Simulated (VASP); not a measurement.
# Al2GaN3 (Cmc2_1) in VASP: a series of runs

One crystal, Al2GaN3, is run at these levels: PBE; tasks: band structure.

All numbers are computed with VASP 6.6.1; they aren't measurements. Logs are shortened: lines on timing, memory, paths and dates and some standing lists are left out, and cuts for length are marked.

## (1) The structure

It takes space group Cmc2_1 (No. 36, orthorhombic). The conventional cell has a = 9.470 Å, b = 5.465 Å, c = 5.102 Å, α = 90.00°, β = 90.00°, γ = 90.00°. Around Al (site symmetry 1) lie 4 N at 1.90 to 1.91 Å. Ga (site symmetry m) is surrounded by 4 N at 1.97 to 1.98 Å. N (site symmetry 1) has 3 Al at 1.90 to 1.91 Å and 1 Ga at 1.97 Å as nearest neighbours. Around N (site symmetry m) lie 2 Al at 1.90 Å and 2 Ga at 1.97 to 1.98 Å.

The cell was built by a generator and needn't be a form met in nature.

## (2) Band structure, PBE

Input file INCAR:

```
ALGO = Fast
EDIFF = 1E-7
ENCUT = 520
GGA = PE
ISIF = 2
ISMEAR = 0
KPAR = 2
LASPH = True
LCHARG = False
LREAL = False
LWAVE = False
NELM = 60
PREC = Accurate
SIGMA = 0.03
```

Input file KPOINTS:

```
k-points
0
Gamma
  6 6 6
```

Input file POSCAR:

```
Al2GaN3
1.0
    4.7350300000     -2.7324000000      0.0000000000
    4.7350300000      2.7324000000      0.0000000000
    0.0000000000      0.0000000000      5.1019400000
Al Ga N
4 2 6
Direct
    0.8334810000      0.5022990000      0.0003630000
    0.4977010000      0.1665190000      0.0003630000
    0.5022990000      0.8334810000      0.5003630000
    0.1665190000      0.4977010000      0.5003630000
    0.1690180000      0.8309820000      0.0007250000
    0.8309820000      0.1690180000      0.5007250000
    0.1666850000      0.4906090000      0.8749670000
    0.5093910000      0.8333150000      0.8749670000
    0.8242200000      0.1757800000      0.8887560000
    0.1757800000      0.8242200000      0.3887560000
    0.4906090000      0.1666850000      0.3749670000
    0.8333150000      0.5093910000      0.3749670000
```

Input file KPOINTS_OPT:

```
path GXSRAZGYX1A1TY,ZT
20
line-mode
reciprocal
 0.0000000000  0.0000000000  0.0000000000  G
 0.3332497795 -0.3332497795  0.0000000000  X

 0.3332497795 -0.3332497795  0.0000000000  X
 0.0000000000 -0.5000000000  0.0000000000  S

 0.0000000000 -0.5000000000  0.0000000000  S
 0.0000000000 -0.5000000000 -0.5000000000  R

 0.0000000000 -0.5000000000 -0.5000000000  R
 0.3332497795 -0.3332497795 -0.5000000000  A

 0.3332497795 -0.3332497795 -0.5000000000  A
 0.0000000000  0.0000000000 -0.5000000000  Z

 0.0000000000  0.0000000000 -0.5000000000  Z
 0.0000000000  0.0000000000  0.0000000000  G

 0.0000000000  0.0000000000  0.0000000000  G
-0.5000000000 -0.5000000000  0.0000000000  Y

-0.5000000000 -0.5000000000  0.0000000000  Y
-0.3332497795 -0.6667502205  0.0000000000  X1

-0.3332497795 -0.6667502205  0.0000000000  X1
-0.3332497795 -0.6667502205 -0.5000000000  A1

-0.3332497795 -0.6667502205 -0.5000000000  A1
-0.5000000000 -0.5000000000 -0.5000000000  T

-0.5000000000 -0.5000000000 -0.5000000000  T
-0.5000000000 -0.5000000000  0.0000000000  Y

 0.0000000000  0.0000000000 -0.5000000000  Z
-0.5000000000 -0.5000000000 -0.5000000000  T
```

Potentials or basis: VASP PAW PBE potentials, release 64 (Al, Ga_d, N).

On the command line:

```sh
cat potpaw_PBE.64/Al/POTCAR potpaw_PBE.64/Ga_d/POTCAR potpaw_PBE.64/N/POTCAR > POTCAR
mpirun -np 2 vasp_std > vasp.out
```

OUTCAR:

```text
EDIFF = 1E-7
   ENCUT = 520
   GGA = PE
   ISIF = 2
   ISMEAR = 0
   LASPH = True
   LREAL = False
   NELM = 60
   PREC = Accurate

 ion  position               nearest neighbor table
   1  0.833  0.502  0.000-   9 1.90   8 1.90   7 1.90  12 1.91   4 3.13   4 3.13   3 3.13   3 3.13
                             6 3.14   6 3.14   2 3.14   2 3.14   2 3.18
   2  0.498  0.167  0.000-   9 1.90   7 1.90   8 1.90  11 1.91   3 3.13   3 3.13   4 3.13   4 3.13
                             6 3.14   6 3.14   1 3.14   1 3.14   1 3.18
   3  0.502  0.833  0.500-  10 1.90  12 1.90  11 1.90   8 1.91   2 3.13   2 3.13   1 3.13   1 3.13
                             5 3.14   5 3.14   4 3.14   4 3.14   4 3.18
   4  0.167  0.498  0.500-  10 1.90  11 1.90  12 1.90   7 1.91   1 3.13   1 3.13   2 3.13   2 3.13
                             5 3.14   5 3.14   3 3.14   3 3.14   3 3.18
   5  0.169  0.831  0.001-   9 1.97   8 1.97   7 1.97  10 1.98   3 3.14   4 3.14   3 3.14   4 3.14

   6  0.831  0.169  0.501-  10 1.97  11 1.97  12 1.97   9 1.98   1 3.14   2 3.14   1 3.14   2 3.14

   7  0.167  0.491  0.875-   2 1.90   1 1.90   4 1.91   5 1.97
   8  0.509  0.833  0.875-   1 1.90   2 1.90   3 1.91   5 1.97
   9  0.824  0.176  0.889-   1 1.90   2 1.90   5 1.97   6 1.98
  10  0.176  0.824  0.389-   3 1.90   4 1.90   6 1.97   5 1.98
  11  0.491  0.167  0.375-   4 1.90   3 1.90   2 1.91   6 1.97
  12  0.833  0.509  0.375-   3 1.90   4 1.90   1 1.91   6 1.97

  LATTYP: Found a base centered orthorhombic cell.
 ALAT       =     5.4648000000
 B/A-ratio  =     1.7329197775
 C/A-ratio  =     0.9336004977

  Lattice vectors:

 A1 = (  -4.7350300000,  -2.7324000000,   0.0000000000)
 A2 = (   4.7350300000,  -2.7324000000,   0.0000000000)
 A3 = (   0.0000000000,   0.0000000000,   5.1019400000)

Analysis of symmetry for initial positions (statically):
=====================================================================
 Subroutine PRICEL returns:
 Original cell was already a primitive cell.

 Routine SETGRP: Setting up the symmetry group for a
 base centered orthorhombic supercell.

 Subroutine GETGRP returns: Found  4 space group operations
 (whereof  2 operations were pure point group operations)
 out of a pool of  8 trial point group operations.

The static configuration has the point symmetry C_1h.
 The point group associated with its full space group is C_2v.

Analysis of symmetry for dynamics (positions and initial velocities):
=====================================================================
 Subroutine PRICEL returns:
 Original cell was already a primitive cell.

 Routine SETGRP: Setting up the symmetry group for a
 base centered orthorhombic supercell.

 Subroutine GETGRP returns: Found  4 space group operations
 (whereof  2 operations were pure point group operations)
 out of a pool of  8 trial point group operations.

The dynamic configuration has the point symmetry C_1h.
 The point group associated with its full space group is C_2v.

 Subroutine INISYM returns: Found  4 space group operations
 (whereof  2 operations are pure point group operations),
 and found     1 'primitive' translations

----------------------------------------------------------------------------------------

                                     Primitive cell

  volume of cell :     132.0178

  direct lattice vectors                    reciprocal lattice vectors
     4.735030000 -2.732400000  0.000000000     0.105595952 -0.182989313  0.000000000
     4.735030000  2.732400000  0.000000000     0.105595952  0.182989313  0.000000000
     0.000000000  0.000000000  5.101940000     0.000000000  0.000000000  0.196003873

  length of vectors
     5.466856397  5.466856397  5.101940000     0.211271375  0.211271375  0.196003873

  position of ions in fractional coordinates (direct lattice)
     0.833481000  0.502299000  0.000363000
     0.497701000  0.166519000  0.000363000
     0.502299000  0.833481000  0.500363000
     0.166519000  0.497701000  0.500363000
     0.169018000  0.830982000  0.000725000
     0.830982000  0.169018000  0.500725000
[... 44 lines left out ...]
   IALGO  =     68    algorithm
   IMIX   =      4    mixing-type and parameters
     AMIX     =   0.40;   BMIX     =  1.00
     AMIX_MAG =   1.60;   BMIX_MAG =  1.00
  volume/ion in A,a.u.               =      11.00        74.24
  Fermi-wavevector in a.u.,A,eV,Ry     =   1.312302  2.479891 23.431079  1.722136
  Thomas-Fermi vector in A             =   2.442703
   LORBIT       =      0    0 simple, 1 ext, 2 COOP (PROOUT), +10 PAW based schemes
   GGA     = PE    functional components
   LHFCALC =     F    Hartree Fock is set to
   AEXX    =    0.0000 exact exchange contribution
   IVDW    =     0    specifies the selected vdW correction
   LEPSILON=     F    determine dielectric tensor
   LRPA    =     F    only Hartree local field effects (RPA)
 non-spin polarized calculation
 RMM-DIIS sequential band-by-band and
 Gauss-broadening in eV      SIGMA  =   0.03
  energy-cutoff  :      520.00
  volume of cell :      132.02
 maximum number of plane-waves:      3588
 NGX is ok and might be reduce to    42
   NGX = 21   NGY = 21   NGZ = 19

 number of electron      68.0000023 magnetization

 Free energy of the ion-electron system (eV)
  ---------------------------------------------------
  ext. energy  EPLUGINS =         0.00000000
  ---------------------------------------------------
  free energy    TOTEN  =       -83.85930518 eV

  energy without entropy =      -83.85930518  energy(sigma->0) =      -83.85930518

 E-fermi :   5.7446     XC(G=0): -11.0826

 val. band max:        5.5590593514   @ k =   0.0000   0.0000   0.0000
 cond. band min:       8.8058805284   @ k =   0.0000   0.0000   0.0000
 fundamental gap:      3.2468211771
 Fermi energy:         5.7446254730

 k-point     1 :       0.0000    0.0000    0.0000
  band No.  band energies     occupation
      1      -9.6641      2.00000
      2      -8.5695      2.00000
      3      -8.3129      2.00000
      4      -8.0979      2.00000
      5      -8.0895      2.00000
      6      -8.0069      2.00000
[... 1045 lines left out ...]
     40      12.5381      0.00000
     41      13.3604      0.00000

 [... further k-points ...]

------------------------ aborting loop because EDIFF is reached ----------------------------------------

  FORCE on cell =-STRESS in cart. coord.  units (eV):
  Direction    XX          YY          ZZ          XY          YZ          ZX
  --------------------------------------------------------------------------------------
  -------------------------------------------------------------------------------------
  Total       -0.0016442      0.0010392     -0.0021586      0.0000000      0.0000000      0.0000000
  in kB       -0.0199540      0.0126113     -0.0261968      0.0000000      0.0000000      0.0000000
  external PRESSURE =      -0.0111798 kB  Pullay stress =       0.0000000 kB

 VOLUME and BASIS-vectors are now :
 -----------------------------------------------------------------------------
  energy-cutoff  :      520.00
  volume of cell :      132.02
      direct lattice vectors                 reciprocal lattice vectors
     4.735030000 -2.732400000  0.000000000     0.105595952 -0.182989313  0.000000000
     4.735030000  2.732400000  0.000000000     0.105595952  0.182989313  0.000000000
     0.000000000  0.000000000  5.101940000     0.000000000  0.000000000  0.196003873

 POSITION                                       TOTAL-FORCE (eV/Angst)
 -----------------------------------------------------------------------------------
      6.32496     -0.90492      0.00185         0.000800     -0.001079     -0.001292
      3.14510     -0.90492      0.00185        -0.000800     -0.001079     -0.001292
      6.32496      0.90492      2.55282         0.000800      0.001079     -0.001292
      3.14510      0.90492      2.55282        -0.000800      0.001079     -0.001292
      4.73503      1.80875      0.00370         0.000000     -0.004177      0.002687
      4.73503     -1.80875      2.55467         0.000000      0.004177      0.002687
      3.11231      0.88509      4.46403        -0.000738     -0.002114     -0.000707
      6.35775      0.88509      4.46403         0.000738     -0.002114     -0.000707
      4.73503     -1.77180      4.53438         0.000000     -0.001738      0.001311
      4.73503      1.77180      1.98341         0.000000      0.001738      0.001311
      3.11231     -0.88509      1.91306        -0.000738      0.002114     -0.000707
      6.35775     -0.88509      1.91306         0.000738      0.002114     -0.000707
 -----------------------------------------------------------------------------------
    total drift:                                0.000000     -0.000000      0.000600

  FREE ENERGIE OF THE ION-ELECTRON SYSTEM (eV)
  ---------------------------------------------------
  free  energy   TOTEN  =       -83.8593051805 eV

  energy  without entropy=      -83.8593051805  energy(sigma->0) =      -83.85930518
```

Wall time 15 min (2 MPI ranks of Intel Xeon Platinum 8259CL at 2.50GHz (Skylake/Cascade Lake), shared host); peak memory 0.51 GiB.

Results:

| Property | Result |
| --- | --- |
| Free energy | -83.8593 eV |
| Pressure | 0.0 GPa |
| Largest force | 0.005 eV/Å |
| Band gap on the k mesh | 3.25 eV, direct |
| Band gap along the path | 3.25 eV, direct |

Forces in eV/Å, atoms in the order of the input:
```
Al   0.001 -0.001 -0.001
Al  -0.001 -0.001 -0.001
Al   0.001  0.001 -0.001
Al  -0.001  0.001 -0.001
Ga   0.000 -0.004  0.003
Ga   0.000  0.004  0.003
N   -0.001 -0.002 -0.001
N    0.001 -0.002 -0.001
N    0.000 -0.002  0.001
N    0.000  0.002  0.001
N   -0.001  0.002 -0.001
N    0.001  0.002 -0.001
```

Levels at the corners of the path, in eV from the valence-band top:
| point | band 30 | band 31 | band 32 | band 33 | band 34 | band 35 | band 36 | band 37 | band 38 | band 39 |
| --- | --- | --- | --- | --- | --- | --- | --- | --- | --- | --- |
| Γ | -0.79 | -0.79 | -0.08 | -0.07 | 0.00 | 3.25 | 5.12 | 5.18 | 5.47 | 8.40 |
| X | -0.95 | -0.90 | -0.67 | -0.49 | -0.42 | 5.38 | 5.51 | 5.86 | 6.17 | 6.61 |
| X | -0.95 | -0.90 | -0.67 | -0.49 | -0.42 | 5.38 | 5.51 | 5.86 | 6.17 | 6.61 |
| S | -0.90 | -0.83 | -0.72 | -0.61 | -0.60 | 5.32 | 5.64 | 5.83 | 6.19 | 7.18 |
| S | -0.90 | -0.83 | -0.72 | -0.61 | -0.60 | 5.32 | 5.64 | 5.83 | 6.19 | 7.18 |
| R | -1.44 | -1.36 | -1.36 | -1.19 | -1.19 | 4.95 | 4.95 | 6.12 | 6.12 | 6.61 |
| R | -1.44 | -1.36 | -1.36 | -1.19 | -1.19 | 4.95 | 4.95 | 6.12 | 6.12 | 6.61 |
| A | -1.40 | -1.20 | -1.20 | -1.18 | -1.18 | 5.22 | 5.22 | 5.72 | 5.72 | 5.73 |
| A | -1.40 | -1.20 | -1.20 | -1.18 | -1.18 | 5.22 | 5.22 | 5.72 | 5.72 | 5.73 |
| Z | -0.83 | -0.44 | -0.44 | -0.43 | -0.43 | 5.39 | 5.39 | 7.14 | 7.14 | 7.30 |
| Z | -0.83 | -0.44 | -0.44 | -0.43 | -0.43 | 5.39 | 5.39 | 7.14 | 7.14 | 7.30 |
| Γ | -0.79 | -0.79 | -0.08 | -0.07 | 0.00 | 3.25 | 5.12 | 5.18 | 5.47 | 8.40 |
| Γ | -0.79 | -0.79 | -0.08 | -0.07 | 0.00 | 3.25 | 5.12 | 5.18 | 5.47 | 8.40 |
| Y | -0.97 | -0.76 | -0.70 | -0.67 | -0.57 | 5.14 | 5.86 | 6.17 | 6.21 | 6.37 |
| Y | -0.97 | -0.76 | -0.70 | -0.67 | -0.57 | 5.14 | 5.86 | 6.17 | 6.21 | 6.37 |
| X1 | -0.95 | -0.90 | -0.67 | -0.49 | -0.42 | 5.38 | 5.51 | 5.86 | 6.17 | 6.61 |
| X1 | -0.95 | -0.90 | -0.67 | -0.49 | -0.42 | 5.38 | 5.51 | 5.86 | 6.17 | 6.61 |
| A1 | -1.40 | -1.20 | -1.20 | -1.18 | -1.18 | 5.22 | 5.22 | 5.72 | 5.72 | 5.73 |
| A1 | -1.40 | -1.20 | -1.20 | -1.18 | -1.18 | 5.22 | 5.22 | 5.72 | 5.72 | 5.73 |
| T | -1.35 | -1.35 | -1.35 | -1.22 | -1.22 | 4.95 | 4.95 | 6.29 | 6.29 | 6.42 |
| T | -1.35 | -1.35 | -1.35 | -1.22 | -1.22 | 4.95 | 4.95 | 6.29 | 6.29 | 6.42 |
| Y | -0.97 | -0.76 | -0.70 | -0.67 | -0.57 | 5.14 | 5.86 | 6.17 | 6.21 | 6.37 |
| Z | -0.83 | -0.44 | -0.44 | -0.43 | -0.43 | 5.39 | 5.39 | 7.14 | 7.16 | 7.30 |
| T | -1.35 | -1.35 | -1.35 | -1.22 | -1.22 | 4.95 | 4.95 | 6.29 | 6.29 | 6.42 |

## (3) Band structure, PBE

POSCAR is that of step 2.

Input file INCAR.step1:

```
SYSTEM = Al2GaN3
ALGO = Fast
EDIFF = 1E-7
ENCUT = 520
GGA = PE
ISIF = 2
ISMEAR = 0
KPAR = 2
LASPH = .True.
LCHARG = .True.
LREAL = .False.
LWAVE = .False.
NBANDS = 46
NELM = 60
PREC = Accurate
SIGMA = 0.03
```

Input file KPOINTS.step1:

```
k-points
0
Gamma
  6 6 6
  0 0 0
```

Input file INCAR.step2:

```
SYSTEM = Al2GaN3
ALGO = Fast
EDIFF = 1E-7
ENCUT = 520
GGA = PE
ICHARG = 11
ISIF = 2
ISMEAR = 0
KPAR = 2
LASPH = .True.
LCHARG = .False.
LREAL = .False.
LWAVE = .False.
NBANDS = 46
NELM = 60
PREC = Accurate
SIGMA = 0.05
```

Input file KPOINTS.step2:

```
path GXSRAZGYX1A1TY,ZT
10
line-mode
reciprocal
 0.0000000000  0.0000000000  0.0000000000  G
 0.3332497795 -0.3332497795  0.0000000000  X

 0.3332497795 -0.3332497795  0.0000000000  X
 0.0000000000 -0.5000000000  0.0000000000  S

 0.0000000000 -0.5000000000  0.0000000000  S
 0.0000000000 -0.5000000000 -0.5000000000  R

 0.0000000000 -0.5000000000 -0.5000000000  R
 0.3332497795 -0.3332497795 -0.5000000000  A

 0.3332497795 -0.3332497795 -0.5000000000  A
 0.0000000000  0.0000000000 -0.5000000000  Z

 0.0000000000  0.0000000000 -0.5000000000  Z
 0.0000000000  0.0000000000  0.0000000000  G

 0.0000000000  0.0000000000  0.0000000000  G
-0.5000000000 -0.5000000000  0.0000000000  Y

-0.5000000000 -0.5000000000  0.0000000000  Y
-0.3332497795 -0.6667502205  0.0000000000  X1

-0.3332497795 -0.6667502205  0.0000000000  X1
-0.3332497795 -0.6667502205 -0.5000000000  A1

-0.3332497795 -0.6667502205 -0.5000000000  A1
-0.5000000000 -0.5000000000 -0.5000000000  T

-0.5000000000 -0.5000000000 -0.5000000000  T
-0.5000000000 -0.5000000000  0.0000000000  Y

 0.0000000000  0.0000000000 -0.5000000000  Z
-0.5000000000 -0.5000000000 -0.5000000000  T
```

Potentials or basis: VASP PAW PBE potentials, release 64 (Al, Ga_d, N).

On the command line:

```sh
cat potpaw_PBE.64/Al/POTCAR potpaw_PBE.64/Ga_d/POTCAR potpaw_PBE.64/N/POTCAR > POTCAR
cp INCAR.step1 INCAR
cp KPOINTS.step1 KPOINTS
mpirun -np 2 vasp_std > vasp.out
cp INCAR.step2 INCAR
cp KPOINTS.step2 KPOINTS
mpirun -np 2 vasp_std > vasp.out
```

Wall time 12 min (2 MPI ranks of Intel Xeon Platinum 8259CL at 2.50GHz (Skylake/Cascade Lake), shared host); peak memory 0.63 GiB.

The run converged. Its results:

```
Band gap on the k mesh  : 3.25 eV, direct
Band gap along the path : 3.25 eV, direct
```

Levels at the corners of the path, in eV from the valence-band top:
| point | band 30 | band 31 | band 32 | band 33 | band 34 | band 35 | band 36 | band 37 | band 38 | band 39 |
| --- | --- | --- | --- | --- | --- | --- | --- | --- | --- | --- |
| Γ | -0.79 | -0.79 | -0.08 | -0.07 | 0.00 | 3.25 | 5.12 | 5.18 | 5.47 | 8.40 |
| X | -0.95 | -0.90 | -0.67 | -0.49 | -0.42 | 5.38 | 5.51 | 5.86 | 6.17 | 6.61 |
| X | -0.95 | -0.90 | -0.67 | -0.49 | -0.42 | 5.38 | 5.51 | 5.86 | 6.17 | 6.61 |
| S | -0.90 | -0.83 | -0.72 | -0.61 | -0.60 | 5.32 | 5.64 | 5.83 | 6.19 | 7.18 |
| S | -0.90 | -0.83 | -0.72 | -0.61 | -0.60 | 5.32 | 5.64 | 5.83 | 6.19 | 7.18 |
| R | -1.44 | -1.36 | -1.36 | -1.19 | -1.19 | 4.95 | 4.95 | 6.12 | 6.12 | 6.61 |
| R | -1.44 | -1.36 | -1.36 | -1.19 | -1.19 | 4.95 | 4.95 | 6.12 | 6.12 | 6.61 |
| A | -1.40 | -1.20 | -1.20 | -1.18 | -1.18 | 5.21 | 5.21 | 5.72 | 5.72 | 5.73 |
| A | -1.40 | -1.20 | -1.20 | -1.18 | -1.18 | 5.21 | 5.21 | 5.72 | 5.72 | 5.73 |
| Z | -0.83 | -0.44 | -0.44 | -0.43 | -0.43 | 5.39 | 5.39 | 7.14 | 7.14 | 7.30 |
| Z | -0.83 | -0.44 | -0.44 | -0.43 | -0.43 | 5.39 | 5.39 | 7.14 | 7.14 | 7.30 |
| Γ | -0.79 | -0.79 | -0.08 | -0.07 | 0.00 | 3.25 | 5.12 | 5.18 | 5.47 | 8.40 |
| Γ | -0.79 | -0.79 | -0.08 | -0.07 | 0.00 | 3.25 | 5.12 | 5.18 | 5.47 | 8.40 |
| Y | -0.97 | -0.76 | -0.70 | -0.67 | -0.57 | 5.14 | 5.86 | 6.17 | 6.21 | 6.37 |
| Y | -0.97 | -0.76 | -0.70 | -0.67 | -0.57 | 5.14 | 5.86 | 6.17 | 6.21 | 6.37 |
| X1 | -0.95 | -0.90 | -0.67 | -0.49 | -0.42 | 5.38 | 5.51 | 5.86 | 6.17 | 6.61 |
| X1 | -0.95 | -0.90 | -0.67 | -0.49 | -0.42 | 5.38 | 5.51 | 5.86 | 6.17 | 6.61 |
| A1 | -1.40 | -1.20 | -1.20 | -1.18 | -1.18 | 5.21 | 5.21 | 5.72 | 5.72 | 5.73 |
| A1 | -1.40 | -1.20 | -1.20 | -1.18 | -1.18 | 5.21 | 5.21 | 5.72 | 5.72 | 5.73 |
| T | -1.35 | -1.35 | -1.35 | -1.22 | -1.22 | 4.95 | 4.95 | 6.29 | 6.29 | 6.42 |
| T | -1.35 | -1.35 | -1.35 | -1.22 | -1.22 | 4.95 | 4.95 | 6.29 | 6.29 | 6.42 |
| Y | -0.97 | -0.76 | -0.70 | -0.67 | -0.57 | 5.14 | 5.86 | 6.17 | 6.21 | 6.37 |
| Z | -0.83 | -0.44 | -0.44 | -0.43 | -0.43 | 5.39 | 5.39 | 7.14 | 7.14 | 7.30 |
| T | -1.35 | -1.35 | -1.35 | -1.22 | -1.22 | 4.95 | 4.95 | 6.29 | 6.29 | 6.42 |

Caveat: the log is that of the step along the path at fixed density, whose energy, stress, charges and moments have no meaning. As with any semilocal functional, this PBE gap is likely too small.
